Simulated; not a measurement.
BeTe in the wurtzite structure, relaxed with r2SCAN: 6 runs in a plane-wave code, each a construction of maximally localised Wannier functions. The symmetry is P6_3mc (No. 186, hexagonal); conventional cell a = 3.987 Å, c = 6.581 Å, 22.65 Å³ an atom. Be has 4 Te at 2.45–2.46 Å; Te has 4 Be at 2.45–2.46 Å. Computed, not measured; no magnetism was allowed, and whether the structure is a known phase isn't checked.

```
CELL_PARAMETERS angstrom
3.98661 0.00000 0.00000
-1.99331 3.45251 0.00000
0.00000 0.00000 6.58123
ATOMIC_POSITIONS crystal
Be 0.33333 0.66667 0.00073
Be 0.66667 0.33333 0.50073
Te 0.33333 0.66667 0.37427
Te 0.66667 0.33333 0.87427
```

Windows count from the top of the filled bands; a dash means that no such window was set (without an outer window there is no disentanglement). Rows marked drawn have settings drawn at random (some not listed).

```tsv
functional	SCF mesh	trial orbitals	functions	mesh	window (eV)	frozen (eV)	settings	Ω total (Å²)	Ω invariant (Å²)	largest spread (Å²)	least projectability	interpolation miss of the model's filled bands (eV, to the nearest computed level)
PBE	6×6×4	Te s, Te p	8	6×6×4	–	–	chosen	15.22	13.70	1.95	0.86	0.037
r2SCAN	6×6×4	Te s, Te p	8	6×6×4	–	–	chosen	14.89	13.34	1.90	0.87	0.033
HSE06	6×6×4	Te s, Te p	8	6×6×4	–	–	chosen	14.75	13.23	1.88	0.87	–
PBE	6×6×4	Te s, Te p (loose tolerance)	8	6×6×4	–	–	drawn	15.22	13.70	1.95	0.86	0.037
```

Task: Estimate from these rows what the further settings give.

| functional | SCF mesh | trial orbitals | functions | mesh | window (eV) | frozen (eV) | settings |
| --- | --- | --- | --- | --- | --- | --- | --- |
| PBE | 6×6×4 | Te p | 6 | 6×6×4 | – | – | chosen |
| PBE | 6×6×4 | Te s, Te p | 8 | 6×6×2 | – | – | chosen |

Result:

| functional | SCF mesh | trial orbitals | functions | mesh | window (eV) | frozen (eV) | settings | Ω total (Å²) | Ω invariant (Å²) | largest spread (Å²) | least projectability | interpolation miss of the model's filled bands (eV, to the nearest computed level) |
| --- | --- | --- | --- | --- | --- | --- | --- | --- | --- | --- | --- | --- |
| PBE | 6×6×4 | Te p | 6 | 6×6×4 | – | – | chosen | 17.44 | 16.78 | 2.97 | 0.75 | 0.038 |
| PBE | 6×6×4 | Te s, Te p | 8 | 6×6×2 | – | – | chosen | 14.64 | 12.99 | 1.84 | 0.86 | 0.211 |

For Te s, Te p with PBE the spread goes 14.64 Å² (6×6×2), 15.22 Å² (6×6×4): finite differences on a coarse mesh understate it.

Spin-orbit coupling is left out, which matters wherever the heavy atoms make up the band edges.

Cost: 6 timed runs behind this (inputs of 4 atoms) took 3.6 s to 3.5 min of wall time each (median 4 s), on 4 threads of Arm Neoverse V2. Launch command: `dft run input.yaml --threads 4 --pin off --max-ram 3686MiB --backend cpu --events-out ev --progress --plain --runs-dir out`. The hosts were shared, and the program was a development build.
